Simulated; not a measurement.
Level of theory: DFT PBE, scalar-relativistic, plane waves, PAW. Plane waves to 420 eV, a 14×10×6 mesh through Γ for the 8-atom cell and 0.10 eV Gaussian smearing; no spin polarisation.

The zero of energy is the elements' standard structures at the same level (N₂ as a molecule); no fitted shifts are applied.

Task: Give a relaxed trial structure of an orthorhombic metal with formula TaAl3N4, with a formation energy near −0.93 eV/atom and about 9 Å³ per atom, in a cell of 8 atoms. Its symmetry should be Pmmm (No. 47).

Result: TaAl3N4, space group Pmmm (No. 47). Ta is surrounded by 6 N at 2.10–2.21 Å, 2 Ta at 2.89 Å and 10 Al at 3.00–3.03 Å; Al on a site of symmetry mmm has 4 N at 1.98 Å, 2 N at 2.10 Å, 10 Al at 2.89–2.93 Å and 2 Ta at 3.03 Å; around Al on a site of symmetry mm2 lie 6 N at 2.04–2.14 Å, 7 Al at 2.89–2.93 Å and 4 Ta at 3.00 Å; N on a site of symmetry mmm is surrounded by 6 Al at 2.04–2.10 Å; 2 more sites not described.

```
Ta Al N
1.0
     2.89371    0.00000    0.00000
     0.00000    4.20853    0.00000
     0.00000    0.00000    6.05148
Ta Al N
1 3 4
Cartesian
  0.0000 0.0000 3.0257
  0.0000 0.0000 0.0000
  1.4469 2.1043 1.4450
  1.4469 2.1043 4.6065
  0.0000 2.1043 0.0000
  1.4469 0.0000 1.3539
  0.0000 2.1043 3.0257
  1.4469 0.0000 4.6976
```

- Volume per atom: 9.21 Å³
- Density: 7.16 g/cm³
- Formation energy: −0.93 eV/atom
- Gap on the 14×10×6 mesh of the 8-atom cell: 0 eV (a metal)

It was reached by relaxing an invented guess, and it needn't be the stable form of this composition. The answer needn't be unique; the calculation gave this one.

Spin–orbit coupling, which can matter for Ta, is left out. A structure relaxed within its symmetry needn't be a true minimum. Another cell of TaAl3N4 relaxed alike, in P-3m1, lies 41 meV/atom lower, so this cell isn't the stable form at this level.

Wall-clock times with 8 atoms in the input, where recorded: PBE single point (3 runs), 10 to 59 s each; PBE cell relaxation (3 runs), 1.9 to 6.2 min each. They ran on one thread of Intel Xeon at 2.5 GHz (Skylake/Cascade Lake). Launch command: `dft run input.yaml --threads 1 --pin off --max-ram 2560MiB --backend cpu --events-out ev --progress --plain --runs-dir out`. This isn't a like-for-like benchmark. The hosts were shared, so the times are rough. The program was a development build.
